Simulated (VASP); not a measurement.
# Si: bands with their orbital characters

Si, Fd-3m (no. 227), 2 atoms in the cell. PBE, projected bands; PAW potentials Si (PBE set).

## Input

INCAR:
```
  ALGO = Normal
  EDIFF = 1E-6
  ENCUT = 700
  GGA = PE
  ISMEAR = 0
  KPAR = 2
  LASPH = T
  LCHARG = F
  LORBIT = 11
  LREAL = F
  LWAVE = F
  NBANDS = 11
  NELM = 120
  PREC = Accurate
  SIGMA = 0.02
```

KPOINTS:
```
Automatic mesh
0
Gamma
  12 12 12
  0 0 0
```

KPOINTS_OPT:
```
path GXWKGLUWLK,UX
10
line-mode
reciprocal
 0.0000000000  0.0000000000  0.0000000000  G
 0.5000000000  0.0000000000  0.5000000000  X

 0.5000000000  0.0000000000  0.5000000000  X
 0.5000000000  0.2500000000  0.7500000000  W

 0.5000000000  0.2500000000  0.7500000000  W
 0.3750000000  0.3750000000  0.7500000000  K

 0.3750000000  0.3750000000  0.7500000000  K
 0.0000000000  0.0000000000  0.0000000000  G

 0.0000000000  0.0000000000  0.0000000000  G
 0.5000000000  0.5000000000  0.5000000000  L

 0.5000000000  0.5000000000  0.5000000000  L
 0.6250000000  0.2500000000  0.6250000000  U

 0.6250000000  0.2500000000  0.6250000000  U
 0.5000000000  0.2500000000  0.7500000000  W

 0.5000000000  0.2500000000  0.7500000000  W
 0.5000000000  0.5000000000  0.5000000000  L

 0.5000000000  0.5000000000  0.5000000000  L
 0.3750000000  0.3750000000  0.7500000000  K

 0.6250000000  0.2500000000  0.6250000000  U
 0.5000000000  0.0000000000  0.5000000000  X
```

POSCAR:
```
Si
1.0
    0.0000000000      2.7218511865      2.7218511865
    2.7218511865      0.0000000000      2.7218511865
    2.7218511865      2.7218511865      0.0000000000
Si
2
Direct
    0.5000000000      0.5000000000      0.5000000000
    0.7500000000      0.7500000000      0.7500000000
```

Commands:
```
cat potpaw_PBE.64/Si/POTCAR > POTCAR
mpirun -np 2 vasp_std > vasp.out
```

## Result

- Gap on the path (eV): 0.59
- Valence top (shares of the projected weight): Si p 1.00
- Conduction bottom (shares of the projected weight): Si p 0.44, Si s 0.56

Characters of the bands next to the gap or Fermi level:

| k point | Band | Energy (eV) | Character |
|---|---|---|---|
| G | 2 | 5.753 | Si p 100 % |
| G | 3 | 5.753 | Si p 100 % |
| G | 4 | 5.753 | Si p 100 % |
| G | 5 | 8.316 | Si p 100 % |
| G | 6 | 8.316 | Si p 100 % |
| G | 7 | 8.316 | Si p 100 % |
| X | 2 | -2.037 | Si s 81 %, Si p 19 % |
| X | 3 | 2.923 | Si p 100 % |
| X | 4 | 2.923 | Si p 100 % |
| X | 5 | 6.479 | Si s 60 %, Si p 40 % |
| X | 6 | 6.479 | Si s 60 %, Si p 40 % |
| X | 7 | 15.808 | Si p 100 % |
| W | 2 | -1.876 | Si s 83 %, Si p 17 % |
| W | 3 | 1.935 | Si p 100 % |
| W | 4 | 1.935 | Si p 100 % |
| W | 5 | 10.022 | Si p 100 % |
| W | 6 | 10.022 | Si p 100 % |
| W | 7 | 10.734 | Si p 63 %, Si s 37 % |
| K | 2 | -1.449 | Si s 77 %, Si p 23 % |
| K | 3 | 1.489 | Si p 100 % |
| K | 4 | 3.347 | Si p 100 % |
| K | 5 | 6.969 | Si s 56 %, Si p 44 % |
| K | 6 | 9.877 | Si p 78 %, Si s 22 % |
| K | 7 | 13.194 | Si p 100 % |

VASP 6.6.1 took 41 s on 2 cores (Intel Xeon Platinum 8259CL @ 2.50GHz (Skylake/Cascade Lake)), a shared host.
